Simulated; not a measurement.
Level of theory: DFT PBE, scalar-relativistic, plane waves, PAW. All cells share a 420 eV cutoff and Γ-centred k meshes spaced about 0.3 Å⁻¹ or finer (0.25 for metals, 2π included). These runs have no spin polarisation.

This relaxed CaIr2S4 cell comes from a structure search over trial cells.

Space group Fd-3m:1 (No. 227). a = 10.497 Å, b = 10.497 Å, c = 10.497 Å, α = 90.00°, β = 90.00°, γ = 90.00°
```json
{"atom": "Ca", "site": "8a", "symmetry": "-43m", "x": "0.2500", "y": "0.2500", "z": "0.2500"}
{"atom": "Ir", "site": "16d", "symmetry": ".-3m", "x": "0.1250", "y": "0.8750", "z": "0.3750"}
{"atom": "S", "site": "32e", "symmetry": ".3m", "x": "0.3975", "y": "0.3975", "z": "0.3975"}
```

Question: Does it survive phonon and random-displacement tests?

Answer: As far as tested, yes. The phonons at Γ show no imaginary mode. After random moves of the atoms it relaxes back. Other q points weren't tested. The optical modes at Γ run from 82 to 408 cm⁻¹ without the long-range field that lifts LO modes in polar insulators. The cell is of the spinel type. Around Ca lie 4 S at 2.68 Å; Ir is surrounded by 6 S at 2.41 Å; around S lie 3 Ir at 2.41 Å, 1 Ca at 2.68 Å and 3 S at 3.04 Å.

Spin–orbit coupling, which can matter for Ir, is left out.

Wall times, where recorded: PBE cell relaxation (14 atoms), 54 s on one thread; PBE phonon run, 5.5 min on 3 threads. They ran on Intel Xeon 6975P-C (Granite Rapids). The times give a sense of scale, and aren't a controlled comparison. The hosts were shared with other jobs. The program was a development build.
